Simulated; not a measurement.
All numbers below come from DFT PBE, scalar-relativistic, plane waves, PAW. All cells share a 420 eV cutoff and Γ-centred k meshes spaced at most about 0.3 Å⁻¹ (about 0.25 or finer for metals, 2π included). No spin polarisation.

All energies are static (0 K, no zero-point motion).

Two forms of CdHg₃Te₄ were relaxed alike.

A.

```cif
data_structure
_symmetry_space_group_name_H-M 'I4/mmm'
_symmetry_Int_Tables_number 139
_cell_length_a 6.1208
_cell_length_b 6.1208
_cell_length_c 12.3612
_cell_angle_alpha 90.000
_cell_angle_beta 90.000
_cell_angle_gamma 90.000
_cell_volume 463.10
loop_
_atom_site_label
_atom_site_type_symbol
_atom_site_symmetry_multiplicity
_atom_site_Wyckoff_symbol
_atom_site_fract_x
_atom_site_fract_y
_atom_site_fract_z
_atom_site_occupancy
Cd1 Cd 2 b 0.50000 0.50000 0.00000 1
Hg1 Hg 2 a 0.00000 0.00000 0.00000 1
Hg2 Hg 4 d 0.00000 0.50000 0.25000 1
Te1 Te 4 e 0.50000 0.50000 0.24260 1
Te2 Te 4 c 0.00000 0.50000 0.00000 1
```

B.

```cif
data_structure
_symmetry_space_group_name_H-M 'P3m1'
_symmetry_Int_Tables_number 156
_cell_length_a 4.6927
_cell_length_b 4.6927
_cell_length_c 15.3959
_cell_angle_alpha 90.000
_cell_angle_beta 90.000
_cell_angle_gamma 120.000
_cell_volume 293.62
loop_
_atom_site_label
_atom_site_type_symbol
_atom_site_symmetry_multiplicity
_atom_site_Wyckoff_symbol
_atom_site_fract_x
_atom_site_fract_y
_atom_site_fract_z
_atom_site_occupancy
Cd1 Cd 1 b 0.33333 0.66667 0.49980 1
Hg1 Hg 1 b 0.33333 0.66667 0.99992 1
Hg2 Hg 1 c 0.66667 0.33333 0.25061 1
Hg3 Hg 1 c 0.66667 0.33333 0.74969 1
Te1 Te 1 b 0.33333 0.66667 0.18760 1
Te2 Te 1 b 0.33333 0.66667 0.68686 1
Te3 Te 1 c 0.66667 0.33333 0.43837 1
Te4 Te 1 c 0.66667 0.33333 0.93716 1
```

**Question.** Which form is favoured at zero pressure, and by what margin per atom?

**Answer.** B is lower, by 149 meV/atom. A has Cd and Hg ordered on rock salt sites, space group I4/mmm (No. 139), 28.9 Å³/atom and no gap on its mesh; B has Cd and Hg ordered on wurtzite sites, space group P3m1 (No. 156), 36.7 Å³/atom and no gap. Counting Te atoms around Cd and Hg (those within 1.25 times the shortest such distance or 1.15 times the sum of covalent radii, 1.27 where that leaves under three), A has Cd 6, Hg 6 and B has Cd 4, Hg 4. The lower one is the more open, so pressure narrows the difference. Both come from invented guesses. The lowest form computed isn't among them: it has Cd and Hg ordered on zinc blende sites, space group P-4m2 (No. 115), 36.6 Å³/atom and lies 6 meV/atom below the best shown.

Spin–orbit coupling, which can matter for Hg and Te, is left out. Cells relaxed within their symmetry can be saddle points. Some candidate types were left out of the draw beforehand, so a known form may be missing.
